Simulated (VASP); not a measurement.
**VASP 6.6.1 run: Mg₂Ge**

INCAR

```
NBANDS = 16
LREAL = .FALSE.
PREC = Accurate
LCHARG = .FALSE.
EDIFF = 1E-7
ISIF = 2
LWAVE = .FALSE.
SIGMA = 3
NELM = 50
ISMEAR = -1
GGA = PE
ENCUT = 520
LASPH = .TRUE.
IBRION = -1
NSW = 0
```

KPOINTS

```
KPOINTS created by Atomic Simulation Environment
0
Gamma
8 8 8
0 0 0
```

POSCAR

```
Ge Mg
 1.0000000000000000
     0.0000000000000000    3.1831012374999998    3.2149322498999999
     3.1831012374999998    0.0000000000000000    3.2149322498999999
     3.1831012374999998    3.1831012374999998    0.0000000000000000
 Ge  Mg
   1   2
Cartesian
  0.0000000000000000  0.0000000000000000  0.0000000000000000
  1.5915506187499999  1.5915506187499999  1.6074661249500000
  4.7746518562499993  4.7746518562499993  4.8223983748499997
```

The recommended PBE PAW datasets give the neutral cell 18 valence electrons.

Command

```
mpirun -np 1 vasp_std
```

OSZICAR

```
N       E                     dE             d eps       ncg     rms          rms(c)
DAV:   1     0.766832253189E+02    0.76683E+02   -0.87481E+03  1992   0.182E+03
DAV:   2    -0.114960798757E+02   -0.88179E+02   -0.83585E+02  2032   0.425E+02
DAV:   3    -0.237638190844E+02   -0.12268E+02   -0.12065E+02  2416   0.914E+01
DAV:   4    -0.241051092421E+02   -0.34129E+00   -0.34065E+00  2248   0.153E+01
DAV:   5    -0.241139450623E+02   -0.88358E-02   -0.88168E-02  2512   0.250E+00    0.166E+00
DAV:   6    -0.240778141180E+02    0.36131E-01   -0.20346E-02  2272   0.821E-01    0.981E-01
DAV:   7    -0.240598023205E+02    0.18012E-01   -0.27894E-02  2264   0.131E+00    0.140E-01
DAV:   8    -0.240594058757E+02    0.39644E-03   -0.18095E-03  2400   0.268E-01    0.299E-02
DAV:   9    -0.240594025861E+02    0.32896E-05   -0.13004E-04  2480   0.792E-02    0.183E-02
DAV:  10    -0.240594088699E+02   -0.62838E-05   -0.59582E-05  2440   0.495E-02    0.384E-03
DAV:  11    -0.240594114819E+02   -0.26120E-05   -0.33018E-05  2464   0.183E-02    0.162E-03
DAV:  12    -0.240594170567E+02   -0.55748E-05   -0.56314E-05  1936   0.772E-03    0.384E-04
DAV:  13    -0.240594194137E+02   -0.23570E-05   -0.23537E-05  1280   0.113E-03    0.307E-04
DAV:  14    -0.240594207761E+02   -0.13625E-05   -0.13644E-05  1312   0.768E-04    0.113E-04
DAV:  15    -0.240594216249E+02   -0.84878E-06   -0.84520E-06  1120   0.768E-04    0.390E-05
DAV:  16    -0.240594226936E+02   -0.10686E-05   -0.10696E-05  1136   0.237E-04    0.419E-05
DAV:  17    -0.240594233012E+02   -0.60767E-06   -0.60619E-06  1048   0.310E-04    0.250E-05
DAV:  18    -0.240594235952E+02   -0.29395E-06   -0.29564E-06  1008   0.116E-04    0.236E-05
DAV:  19    -0.240594238689E+02   -0.27375E-06   -0.27409E-06  1008   0.950E-05    0.185E-05
DAV:  20    -0.240594241155E+02   -0.24659E-06   -0.24657E-06  1000   0.840E-05    0.110E-05
DAV:  21    -0.240594242352E+02   -0.11965E-06   -0.11981E-06  1000   0.942E-05    0.851E-06
DAV:  22    -0.240594243020E+02   -0.66797E-07   -0.66708E-07  1016   0.299E-05
   1 F= -.24059424E+02 E0= -.94335193E+01  d E =-.292518E+02
```

It converged. Results: gap between bands v and c on the k mesh 0.64 eV; least direct gap on the k mesh 1.19 eV; pressure 23.2 GPa. Band v is the last that the valence electrons fill when counted band by band, and c is the next.

What is wrong with this input?

Smearing far too wide. On sound settings PBE gives a gap of 0.12 eV on its mesh and a pressure of 0.7 GPa for the intended cell. This run's energy (σ→0) differs from it by -360 meV an atom.

Timing: the VASP run behind this (3 atoms in its input) took 65 s of wall time on one MPI rank of Intel Xeon Platinum 8488C. The host was shared with other jobs, which can slow a run.
